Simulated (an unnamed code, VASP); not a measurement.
**Ga2AsP: VASP beside the unnamed code**

One calculation is typed for both programs; each brings its own data sets. How far apart do they land? The cell is taken from a series of runs on this material, whose earlier steps may have relaxed, scaled, displaced or heated it; both programs get it as it stands.

Main program and level: unnamed code; plane waves, with VASP 6.6.1 beside it; PBEsol, spin-orbit coupling.

## 1. The structure

The cell holds 12 atoms: 6 Ga, 3 As and 3 P. Its edges and angles: a = 3.926 Å, b = 3.926 Å, c = 16.616 Å, α = 90.0°, β = 90.0°, γ = 90.0°. It derives from GaAs. The structure's axis is c.

As a file:

```cif
data_structure
_symmetry_space_group_name_H-M 'P 1'
_symmetry_Int_Tables_number 1
_cell_length_a 3.9263
_cell_length_b 3.9263
_cell_length_c 16.6156
_cell_angle_alpha 90.000
_cell_angle_beta 90.000
_cell_angle_gamma 90.000
_cell_volume 256.15
loop_
_atom_site_label
_atom_site_type_symbol
_atom_site_fract_x
_atom_site_fract_y
_atom_site_fract_z
_atom_site_occupancy
Ga1 Ga 0.00000 0.00000 0.04007 1
Ga2 Ga 0.50000 0.50000 0.21283 1
Ga3 Ga 0.00000 0.00000 0.38575 1
Ga4 Ga 0.50000 0.50000 0.55851 1
Ga5 Ga 0.00000 0.00000 0.71908 1
Ga6 Ga 0.50000 0.50000 0.87949 1
As7 As 0.50000 0.00000 0.12651 1
As8 As 0.00000 0.50000 0.29929 1
As9 As 0.50000 0.00000 0.47206 1
P10 P 0.00000 0.50000 0.63875 1
P11 P 0.50000 0.00000 0.79929 1
P12 P 0.00000 0.50000 0.95983 1
```

## 2. VASP: single point, PBEsol, spin-orbit coupling

A single point takes one fixed geometry, so differences don't come from the geometry; what else differs is listed under the comparison.

Lines of VASP's logs that name or quote its potential files are left out.

Input file INCAR:

```
SYSTEM = Ga2AsP
PREC = Accurate
ENCUT = 500
EDIFF = 1E-06
NELM = 200
ISMEAR = -1
SIGMA = 0.02
LREAL = .FALSE.
ALGO = Normal
GGA = PS
LNONCOLLINEAR = .TRUE.
MAGMOM = 0 0 0 0 0 0 0 0 0 0 0 0 0 0 0 0 0 0 0 0 0 0 0 0 0 0 0 0 0 0 0 0 0 0 0 0
NBANDS = 132
GGA_COMPAT = .FALSE.
LASPH = .TRUE.
LSORBIT = .TRUE.
LORBIT = 11
LWAVE = .FALSE.
LCHARG = .FALSE.
ISIF = 2
EFERMI = MIDGAP
KPAR = 2
```

Input file POSCAR:

```
Ga2AsP
1.0
    3.9263224714      0.0000000000      0.0000000000
    0.0000000000      3.9263224714      0.0000000000
    0.0000000000      0.0000000000     16.6156405840
Ga As P
6 3 3
Direct
    0.0000000000      0.0000000000      0.0400714291
    0.5000000000      0.5000000000      0.2128309860
    0.0000000000      0.0000000000      0.3857467278
    0.5000000000      0.5000000000      0.5585062846
    0.0000000000      0.0000000000      0.7190849934
    0.5000000000      0.5000000000      0.8794927204
    0.5000000000      0.0000000000      0.1265144175
    0.0000000000      0.5000000000      0.2992888569
    0.5000000000      0.0000000000      0.4720632962
    0.0000000000      0.5000000000      0.6387463484
    0.5000000000      0.0000000000      0.7992888569
    0.0000000000      0.5000000000      0.9598313653
```

Input file KPOINTS:

```
Automatic mesh
0
Gamma
6 6 2
0 0 0
```

The projector-augmented-wave data sets are Ga_d, As and P (PBE family, release 64).

Run with:

```bash
$ mpirun -np 2 vasp_ncl
```

Numbers of over 12 decimals in the logs are rounded to 6 here.

Output:

```text
[banner, memory and clock lines left out]
running    2 mpi-ranks, on    1 nodes
 distrk:  each k-point on    1 cores,    2 groups
 distr:  one band on    1 cores,    1 groups

 POSCAR found type information on POSCAR GaAsP
 POSCAR found :  3 types and      12 ions
|                                                                             |
|               ----> ADVICE to this user running VASP <----                  |
|                                                                             |
|     You enforced a specific xc type in the INCAR file but a different       |
|     [... a line on the potential file left out ...]
|     I HOPE YOU KNOW WHAT YOU ARE DOING!                                     |
|                                                                             |

 LDA part: xc-table for (Slater+PW92), standard interpolation
 POSCAR, INCAR and KPOINTS ok, starting setup
 FFT: planning ... GRIDC
 FFT: planning ... GRID_SOFT
 FFT: planning ... GRID
 WAVECAR not read
 entering main loop
       N       E                     dE             d eps       ncg     rms          rms(c)
DAV:   1     0.122388311852E+04    0.12239E+04   -0.42910E+04  5720   0.234E+03
DAV:   2     0.238558639661E+03   -0.98532E+03   -0.94593E+03  5312   0.677E+02
DAV:   3    -0.290824270815E+02   -0.26764E+03   -0.25136E+03  6520   0.227E+02
DAV:   4    -0.561514473201E+02   -0.27069E+02   -0.26431E+02  6104   0.701E+01
DAV:   5    -0.584105642373E+02   -0.22591E+01   -0.22470E+01  7568   0.207E+01    0.899E+00
DAV:   6    -0.571782022568E+02    0.12324E+01   -0.25315E+00  7556   0.155E+01    0.510E+00
DAV:   7    -0.569915534413E+02    0.18665E+00   -0.12911E+00  6216   0.469E+00    0.145E+00
DAV:   8    -0.569836844494E+02    0.78690E-02   -0.26788E-01  6112   0.545E+00    0.439E-01
DAV:   9    -0.569853221129E+02   -0.16377E-02   -0.40465E-02  6728   0.189E+00    0.197E-01
DAV:  10    -0.569851842786E+02    0.13783E-03   -0.71174E-03  7476   0.787E-01    0.109E-01
DAV:  11    -0.569854396030E+02   -0.25532E-03   -0.15887E-03  6860   0.331E-01    0.583E-02
DAV:  12    -0.569855788971E+02   -0.13929E-03   -0.39244E-04  5932   0.206E-01    0.138E-02
DAV:  13    -0.569855803181E+02   -0.14210E-05   -0.73803E-05  6232   0.128E-01    0.892E-03
DAV:  14    -0.569855825153E+02   -0.21972E-05   -0.22135E-05  7144   0.527E-02    0.524E-03
DAV:  15    -0.569855846049E+02   -0.20897E-05   -0.77433E-06  5804   0.284E-02    0.178E-03
DAV:  16    -0.569855847742E+02   -0.16924E-06   -0.16277E-06  4348   0.153E-02
   1 F= -.56985585E+02 E0= -.56985585E+02  d E =-.132577E-11  mag=     0.0000    -0.0000    -0.0000
```

From OUTCAR (step 2):

```text
ion  position               nearest neighbor table
   1  0.000  0.000  0.040-  12 2.37  12 2.37   7 2.43   7 2.43
   2  0.500  0.500  0.213-   7 2.43   7 2.43   8 2.43   8 2.43
   3  0.000  0.000  0.386-   9 2.43   9 2.43   8 2.43   8 2.43
   4  0.500  0.500  0.559-  10 2.37  10 2.37   9 2.43   9 2.43
   5  0.000  0.000  0.719-  11 2.37  11 2.37  10 2.37  10 2.37
   6  0.500  0.500  0.879-  11 2.37  11 2.37  12 2.37  12 2.37
   7  0.500  0.000  0.127-   2 2.43   2 2.43   1 2.43   1 2.43
   8  0.000  0.500  0.299-   2 2.43   3 2.43   3 2.43   2 2.43
   9  0.500  0.000  0.472-   3 2.43   3 2.43   4 2.43   4 2.43
  10  0.000  0.500  0.639-   4 2.37   4 2.37   5 2.37   5 2.37
  11  0.500  0.000  0.799-   5 2.37   5 2.37   6 2.37   6 2.37
  12  0.000  0.500  0.960-   1 2.37   1 2.37   6 2.37   6 2.37

  LATTYP: Found a simple tetragonal cell.
 ALAT       =     3.9263224714
 C/A-ratio  =     4.2318583624

 Subroutine GETGRP returns: Found  8 space group operations
 (whereof  4 operations were pure point group operations)

The static configuration has the point symmetry C_2v.
 The point group associated with its full space group is D_2d.

 Found     20 irreducible k-points:

   k-points           NKPTS =     20   k-points in BZ     NKDIM =     20   number of bands    NBANDS=    132

   dimension x,y,z NGX =    30 NGY =   30 NGZ =  126
   dimension x,y,z NGXF=    60 NGYF=   60 NGZF=  252

   ENCUT  =  500.0 eV  36.75 Ry    6.06 a.u.   7.16  7.16 30.29*2*pi/ulx,y,z

   NELECT =     108.0000    total number of electrons

 k-points in reciprocal lattice and weights: Automatic mesh
   0.00000000  0.00000000  0.00000000       0.014
   0.16666667  0.00000000  0.00000000       0.056
   0.33333333  0.00000000  0.00000000       0.056
   0.50000000  0.00000000  0.00000000       0.028
   0.16666667  0.16666667  0.00000000       0.056
   0.33333333  0.16666667  0.00000000       0.111
   0.50000000  0.16666667  0.00000000       0.056
   0.33333333  0.33333333  0.00000000       0.056
   0.50000000  0.33333333  0.00000000       0.056
[...]
0.50000000  0.33333333  0.50000000       0.056
   0.50000000  0.50000000  0.50000000       0.014

 average (electrostatic) potential at core
       1 -65.7169       2 -65.6840       3 -65.6840       4 -65.7169       5 -65.7478
       6 -65.7478       7 -49.6364       8 -49.6436       9 -49.6364      10 -83.9640
      11 -83.9532      12 -83.9640

 E-fermi :   4.8080

 k-point     1 :       0.0000    0.0000    0.0000
  band No.  band energies     occupation
    ...
    104       4.0723      1.00000
    105       4.2842      1.00000
    106       4.2842      1.00000
    107       4.3318      1.00000
    108       4.3318      1.00000
    109       5.2842      0.00000
    110       5.2842      0.00000
    111       5.4886      0.00000
    112       5.4886      0.00000
    113       5.5031      0.00000
    ...

 k-point     2 :       0.1667    0.0000    0.0000
  band No.  band energies     occupation
    ...
    104       3.3742      1.00000
    105       3.5046      1.00000
    106       3.5048      1.00000
    107       4.1556      1.00000
    108       4.1594      1.00000
    109       5.7934      0.00000
    110       5.7947      0.00000
    111       6.2552      0.00000
    112       6.2559      0.00000
    113       6.3911      0.00000
    ...

 k-point     3 :       0.3333    0.0000    0.0000
  band No.  band energies     occupation
    ...
    104       3.2793      1.00000
    105       3.4006      1.00000
    106       3.4040      1.00000
    107       3.8150      1.00000
    108       3.8172      1.00000
    109       5.6531      0.00000
    110       5.6532      0.00000
    111       5.6620      0.00000
    112       5.6624      0.00000
    113       6.3051      0.00000
    ...

  Total        0.0565735      0.0565735      0.0702449      0.0000000      0.0000000      0.0000000
  in kB        0.3538626      0.3538626      0.4393758      0.0000000      0.0000000      0.0000000
  external PRESSURE =       0.3823670 kB  Pullay stress =       0.0000000 kB

  energy-cutoff  :      500.00
  volume of cell :      256.15
      direct lattice vectors                 reciprocal lattice vectors
     3.926322471  0.000000000  0.000000000     0.254691256  0.000000000  0.000000000
     0.000000000  3.926322471  0.000000000     0.000000000  0.254691256  0.000000000
     0.000000000  0.000000000 16.615640584     0.000000000  0.000000000  0.060184258

 POSITION                                       TOTAL-FORCE (eV/Angst)
 -----------------------------------------------------------------------------------
      0.00000      0.00000      0.66581         0.000000      0.000000     -0.019149
      1.96316      1.96316      3.53632         0.000000      0.000000     -0.000048
      0.00000      0.00000      6.40943         0.000000      0.000000      0.000048
      1.96316      1.96316      9.27994         0.000000      0.000000      0.019149
      0.00000      0.00000     11.94806         0.000000      0.000000      0.000304
      1.96316      1.96316     14.61333         0.000000      0.000000     -0.000304
      1.96316      0.00000      2.10212         0.000000      0.000000     -0.000113
      0.00000      1.96316      4.97288         0.000000      0.000000      0.000000
      1.96316      0.00000      7.84363         0.000000      0.000000      0.000113
      0.00000      1.96316     10.61318         0.000000      0.000000     -0.000234
      1.96316      0.00000     13.28070         0.000000      0.000000      0.000000
      0.00000      1.96316     15.94821         0.000000      0.000000      0.000234
 -----------------------------------------------------------------------------------
    total drift:                                0.000000      0.000000      0.000010

  FREE ENERGIE OF THE ION-ELECTRON SYSTEM (eV)
  ---------------------------------------------------
  free  energy   TOTEN  =       -56.9855847742 eV

  energy  without entropy=      -56.9855847742  energy(sigma->0) =      -56.98558477

 Spin-Orbit-Coupling matrix elements
 Ion:    1  E_soc:     -0.0119104
 Ion:    2  E_soc:     -0.0121440
 Ion:    3  E_soc:     -0.0121440
 Ion:    4  E_soc:     -0.0119104
 Ion:    5  E_soc:     -0.0116831
 Ion:    6  E_soc:     -0.0116831
 Ion:    7  E_soc:     -0.0237685
 Ion:    8  E_soc:     -0.0238243
 Ion:    9  E_soc:     -0.0237685
 Ion:   10  E_soc:     -0.0009058
 Ion:   11  E_soc:     -0.0009036
 Ion:   12  E_soc:     -0.0009058

 total charge
# of ion       s       p       d       tot
------------------------------------------
    1        0.873   0.830  10.003  11.705
    2        0.882   0.824   9.998  11.704
    3        0.882   0.824   9.998  11.704
    4        0.873   0.830  10.003  11.705
    5        0.864   0.835  10.009  11.707
    6        0.864   0.835  10.009  11.707
    7        1.209   1.610   0.032   2.851
    8        1.209   1.607   0.033   2.849
    9        1.209   1.610   0.032   2.851
   10        1.020   1.495   0.000   2.514
   11        1.019   1.498   0.000   2.517
   12        1.020   1.495   0.000   2.514
--------------------------------------------------
tot         11.921  14.292  60.117  86.330

 magnetization (x)
# of ion       s       p       d       tot
------------------------------------------
    1        0.000   0.000   0.000   0.000
    2        0.000   0.000   0.000   0.000
    3        0.000   0.000   0.000   0.000
    4        0.000   0.000   0.000   0.000
    5        0.000   0.000   0.000   0.000
    6        0.000   0.000   0.000   0.000
    7        0.000   0.000   0.000   0.000
    8        0.000   0.000   0.000   0.000
    9        0.000   0.000   0.000   0.000
   10        0.000   0.000   0.000   0.000
   11        0.000   0.000   0.000   0.000
   12        0.000   0.000   0.000   0.000
--------------------------------------------------
tot          0.000   0.000   0.000   0.000

 magnetization (y)
# of ion       s       p       d       tot
------------------------------------------
    1        0.000   0.000   0.000   0.000
    2        0.000   0.000   0.000   0.000
    3        0.000   0.000   0.000   0.000
    4        0.000   0.000   0.000   0.000
    5        0.000   0.000   0.000   0.000
    6        0.000   0.000   0.000   0.000
    7        0.000   0.000   0.000   0.000
    8        0.000   0.000   0.000   0.000
    9        0.000   0.000   0.000   0.000
   10        0.000   0.000   0.000   0.000
   11        0.000   0.000   0.000   0.000
   12        0.000   0.000   0.000   0.000
--------------------------------------------------
tot          0.000   0.000   0.000   0.000

 magnetization (z)
# of ion       s       p       d       tot
------------------------------------------
    1        0.000   0.000   0.000   0.000
    2        0.000   0.000   0.000   0.000
    3        0.000   0.000   0.000   0.000
    4        0.000   0.000   0.000   0.000
    5        0.000   0.000   0.000   0.000
    6        0.000   0.000   0.000   0.000
    7        0.000   0.000   0.000   0.000
    8        0.000   0.000   0.000   0.000
    9        0.000   0.000   0.000   0.000
   10        0.000   0.000   0.000   0.000
   11        0.000   0.000   0.000   0.000
   12        0.000   0.000   0.000   0.000
--------------------------------------------------
tot          0.000   0.000   0.000   0.000

[... 3 further parts left out ...]
```

The run ends at a pressure of 0.04 GPa, with forces up to 0.019 eV/Å.

(Continued in part 2 of 2.)

[Lines on the potential files, build, host, timing and source positions are cut from VASP's logs without a mark.]

[Logs are printed without paths, hosts, clocks, repeated set-up lines and the standing remarks that a program may print on its own settings, such as how far it seeks lower states.]

[Hosts, paths, dates, database ids (printed as entryN), source tags and the programs' standing remarks are cut or masked in the printed files.]

[VASP runs that did not converge can be left out without a line of their own.]
